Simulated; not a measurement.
A crystal relaxed with r2SCAN in a PAW code has space group R-3m:H (No. 166) and a = 4.295 Å, c = 21.400 Å.

```csv
atom,site,x,y,z
F,3a,0.0000,0.0000,0.0000
Xx,3b,0.6667,0.3333,0.8333
Rb,6c,0.3333,0.6667,0.9301
```

r2SCAN gives a direct gap of 5.49 eV at Γ. With PBE the gap is 4.89 eV and direct, at Γ. Meshes: r2SCAN 8×8×8, PBE 8×8×8. r2SCAN's ε∞ is 2.2 along all three axes, to this precision.

Q: Which element is Xx?
A. Br
B. H
C. I
D. Cl

A: D. Xx is Cl: Rb₂ClF as one 4-atom ordering (R-3m) on the rocksalt lattice. F is surrounded by 6 Rb at 2.90 Å; Cl is surrounded by 6 Rb at 3.23 Å; Rb is surrounded by 3 F at 2.90 Å and 3 Cl at 3.23 Å.

(Calculated; spin-unpolarised; the phase may be known or hypothetical.)

Run times: 5 timed runs behind this (inputs of 4 atoms) took 9.4 s to 5.1 min of wall time each (median 36 s), on 2 threads (processor not recorded). The program was a development build.
